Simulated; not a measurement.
## Molecular dynamics of PaPt2Ge2 (space group P4/nmm, from a cell of ThGe2Pt2)

Computed with an electronic-structure code (plane waves, PAW, 420 eV cutoff): PBEsol, scalar-relativistic, collinear spin, 3×3×2 k-mesh, Gaussian smearing of 0.05 eV; PAW files: the program's generated set soft_2.

The start was a prototype's sites filled with these elements, not a measured cell.

A 1×1×1 supercell of the relaxed crystal (10 atoms) starts from its ideal positions with Maxwell–Boltzmann velocities for 300 K; NVT with a Nosé–Hoover thermostat, time step 2.0 fs.

```xyz
10
Lattice="4.328 0.000 0.000 0.000 4.328 0.000 0.000 0.000 9.668" Properties=species:S:1:pos:R:3 pbc="T T T"
Ge    0.000    0.000    4.834
Ge    2.164    2.164    4.834
Ge    0.000    2.164    8.404
Ge    2.164    0.000    1.264
Pt    0.000    0.000    0.000
Pt    2.164    2.164    0.000
Pt    0.000    2.164    6.014
Pt    2.164    0.000    3.655
Pa    0.000    2.164    2.386
Pa    2.164    0.000    7.282
```

Starting moments (μB, in the order of the atoms): 0.0, 0.0, 0.0, 0.0, 0.0, 0.0, 0.0, 0.0, -0.05, 0.05.

How do temperature, potential energy and pressure develop over the first steps?

Kinetic energy flows into the lattice: the temperature goes from 300 K to a minimum of 157 K at 48 fs and stands at 167 K after 60 fs, with the potential energy 17 meV/atom over the start. Starting from the bottom of their wells, the modes swing together and trade kinetic for potential energy, and the thermostat adds or takes energy besides: kinetic plus potential energy has changed by 1 meV/atom at the last step. The run is far too short for thermal averages. The temperature counts 3N − 3 degrees of freedom, and the pressure holds the kinetic part.

```csv
t (fs),T (K),E_pot − E_pot(0) (meV/atom),P (GPa),rms shift (Å),drift of the conserved energy (meV/atom)
0.0,300,0.0,0.33,0.000,0.00
4.0,299,0.2,0.34,0.009,0.00
8.0,291,1.0,0.36,0.017,0.00
12.0,279,2.5,0.40,0.026,0.00
16.0,262,4.4,0.46,0.034,0.01
20.0,243,6.6,0.53,0.041,0.01
24.0,223,9.0,0.60,0.049,0.01
28.0,204,11.3,0.68,0.055,0.01
32.0,187,13.4,0.75,0.061,0.02
36.0,173,15.1,0.81,0.067,0.02
40.0,163,16.3,0.87,0.072,0.02
44.0,158,17.1,0.92,0.076,0.02
48.0,157,17.4,0.96,0.080,0.02
52.0,159,17.4,0.99,0.084,0.01
56.0,163,17.1,1.01,0.088,0.01
60.0,167,16.9,1.04,0.091,0.01
```

Positions (Å) and forces (eV/Å) at t = 42.0 fs:

```xyz
10
Lattice="4.328 0.000 0.000 0.000 4.328 0.000 0.000 0.000 9.668" Properties=species:S:1:pos:R:3:forces:R:3 pbc="T T T"
Ge    0.034   -0.011    4.813    0.075   -0.082    0.091
Ge    2.142    2.187    4.796   -0.018    0.443    0.304
Ge    0.003    2.206    8.404   -0.079   -0.451    0.336
Ge    2.265   -0.056    1.281   -0.971    0.518   -0.362
Pt    0.011    0.000    0.043    0.799    0.458   -0.398
Pt    2.141    2.150    0.074   -0.078   -0.478   -0.362
Pt   -0.026    2.131    6.043    0.055    0.119   -0.404
Pt    2.209    0.081    3.620   -0.253   -0.588    0.314
Pa   -0.060    2.206    2.321    0.524   -0.298    0.401
Pa    2.182   -0.069    7.266   -0.054    0.359    0.080
```

It ran for 5 min on 8 threads of Arm Neoverse N1, with other jobs on the host, peak memory 1.3 GiB.

Scalar-relativistic only: spin–orbit splittings of the heavy atoms' levels are missing. The starting moments died out; a magnetic state reached from other starts isn't excluded. The k-mesh is coarse, so small energy differences aren't converged.
